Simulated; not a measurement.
All numbers below come from DFT PBE, scalar-relativistic, plane waves, PAW. Cutoff 420 eV, Γ-centred meshes of about 0.25 Å⁻¹ or finer for metals and 0.3 Å⁻¹ for insulators (2π included), Gaussian smearing. Collinear spin where magnetic atoms keep a moment.

These are static total energies at zero pressure.

Two relaxed structures of La4NbO3:

A. (no moments)

Space group R-3m:H (No. 166). a = 3.604 Å, b = 3.604 Å, c = 42.948 Å, α = 90.00°, β = 90.00°, γ = 120.00°
```csv
atom,site,symmetry,x,y,z
La,6c,3m,0.3333,0.6667,0.7981
La,6c,3m,0.6667,0.3333,0.7273
Nb,3a,-3m,0.0000,0.0000,0.0000
O,6c,3m,0.0000,0.0000,0.7635
O,3b,-3m,0.6667,0.3333,0.8333
```

B. (ferromagnetic moments up to 1.2 μB)

Space group P-3m1 (No. 164). a = 3.789 Å, b = 3.789 Å, c = 14.519 Å, α = 90.00°, β = 90.00°, γ = 120.00°
| atom | site | symmetry | x | y | z |
| --- | --- | --- | --- | --- | --- |
| La | 2d | 3m. | 0.3333 | 0.6667 | 0.1063 |
| La | 2d | 3m. | 0.6667 | 0.3333 | 0.3401 |
| Nb | 1b | -3m. | 0.0000 | 0.0000 | 0.5000 |
| O | 2d | 3m. | 0.6667 | 0.3333 | 0.1693 |
| O | 1a | -3m. | 0.0000 | 0.0000 | 0.0000 |

Task: Which form is favoured at zero pressure, and by what margin per atom?

Result: A is lower, by 9 meV/atom. A has space group R-3m (No. 166), 20.1 Å³/atom and no gap on its mesh; B has space group P-3m1 (No. 164), 22.6 Å³/atom and no gap. Counting O atoms around La and Nb (those within 1.25 times the shortest such distance or 1.15 times the sum of covalent radii, 1.27 where that leaves under three; a plus sign parts nearer from farther groups; the shortest distance is added where it exceeds 1.18 times the sum of covalent radii; a slash parts the counts of unlike sites), A has La 3/6, Nb 6 from 4.7 Å and B has La 1/3+3, Nb 6+6 from 5.3 Å. Their magnetic states differ too. The denser one is the lower, and pressure would at first widen the difference. In A, La on its first site is surrounded by 6 O at 2.56–2.57 Å; around Nb lie 6 La at 3.33 Å and 6 Nb at 3.60 Å; O on a site of symmetry 3m is surrounded by 6 La at 2.56–2.60 Å; 2 more sites not described. In B, around La on its first site lie 3 O at 2.37 Å and 3 O at 2.68 Å; around Nb lie 6 La at 3.19 Å and 6 Nb at 3.79 Å; O on a site of symmetry 3m is surrounded by 4 La at 2.37–2.48 Å; 2 more sites not described. Both come from trial cells of a structure search.

For metals, differences of a few meV/atom aren't resolved. In R-3m an odd number of electrons in the primitive cell allows no gap without spin; a larger cell or a magnetic state could open one. A magnetic state wasn't ruled out in cells without spin, among them R-3m. The magnetic state reached may not be the lowest. Cells relaxed within their symmetry can be saddle points. Some structure types and database cells were kept out of the candidates from the start, so a known form may be missing.

Time and hardware: of two of the runs behind this (PBE cell relaxation; inputs of 8 atoms), the shorter needed 12 min of wall time and the longer 18 min, on one thread of Arm Neoverse V1. Launch command: `dft run input.yaml --threads 1 --pin off --max-ram 2560MiB --backend cpu --events-out ev --progress --plain --runs-dir out`. The hosts were shared, and the program was a development build.
